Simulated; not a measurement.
Method: PBE, no spin polarisation; PAW, plane waves to 420 eV, 7×7×3 Γ-centred mesh, fermi-dirac occupations (width 0.1126 eV), atoms fixed.

Computed maps in the lattice plane spanned by a (left to right, 3.69 Å, 11 points from zero) and b (bottom to top, 3.69 Å, 11 points from zero), 90° apart, at height 0.000 along c. The fields are smooth PAW ones with compensation charges, not the true ones near nuclei.

Valence density. Digits on a logarithmic scale: 0 up to 0.03 e/Å³, each further digit a factor of 1.6, 9 from 1.3 e/Å³ up:
```
57998655555
69999855555
79999865655
68999755555
56887545655
55565457886
65555579998
75565689999
65555589999
55555568997
55676556765
```

ELF. Ten even steps from '0' (0.07) to '9' (0.82):
```
17999400100
49869811110
59639921211
39999710110
04897201210
00121027984
30110179999
51121299369
40111189689
10010049997
01453003541
```

Question: The cell is BiClO. Which atoms lie within 0.2 Å of this plane, and where (fractions of a and b)?

Answer: O at (0.25, 0.75), O at (0.75, 0.25). The whole cell:
```xyz
6
Lattice="3.6905 0.0000 0.0000 0.0000 3.6905 0.0000 0.0000 0.0000 8.4592" Properties=species:S:1:pos:R:3 pbc="T T T"
Bi    0.9226    0.9226    1.1300
Bi    2.7679    2.7679    7.3293
O     0.9226    2.7679    0.0000
O     2.7679    0.9226    0.0000
Cl    0.9226    0.9226    5.6327
Cl    2.7679    2.7679    2.8266
```

Origin: a known structure type with other elements, at an estimated volume, so it need not be a known compound. Caveats: atoms or cell far from equilibrium.

Cost: the run behind this (6 atoms in its input) took 85 s of wall time on one thread (processor not recorded). The program was a development build.
